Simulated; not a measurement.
**Stability of a relaxed cell of ZnMo**

Atoms and cell were relaxed at zero pressure (-9.5 % in volume from the start). The relaxed cell:

```
CELL_PARAMETERS angstrom
2.12424 3.67929 0.00000
-2.12424 3.67929 0.00000
0.00000 0.00000 4.99150
ATOMIC_POSITIONS crystal
Mo 0.33333 0.33333 0.44100
Mo 0.66667 0.66667 0.94100
Zn 0.33333 0.33333 0.94100
Zn 0.66667 0.66667 0.44100
```

Space group P6_3/mmc (No. 194); conventional cell a = 4.248 Å, b = 4.248 Å, c = 4.991 Å, α = 90.00°, β = 90.00°, γ = 120.00°.

Computed with plane-wave PAW DFT: r2SCAN, 500 eV cutoff, 10×10×6 Γ-centred mesh, fermi-dirac occupations of width 0.100 eV. Spin: none; no U, no spin-orbit coupling.

**Question.** What is its formation energy?

**Answer.** 1.492 eV an atom at 0 K against the elements' lowest computed crystals and the free molecules of gases, with no empirical correction.

**Question.** Is it stable against splitting into other phases?

**Answer.** Among the phases that we computed and relaxed alike, the lowest mixture with other formulas is 42 % Mo + 58 % Zn6Mo (shares of atoms). The cell lies 1517 meV an atom above it, so it would gain by splitting into them.

The start was: a known structure type with other elements put in, at an estimated volume. An invented cell need not be a known compound.

Caveats: differences under 20 meV an atom lie within the error of meshes and cutoff; no moments were allowed, so a magnetic state may lie lower; the relaxation keeps the start's symmetry, so a distorted cell may lie lower.

The run behind this (4 atoms in its input) needed 8.7 min on 2 threads (processor not recorded). Command: `dft run input.yaml --threads 2 --pin off --max-ram 2560MiB --backend cpu --events-out ev --progress --plain --runs-dir out`. The program was a development build.
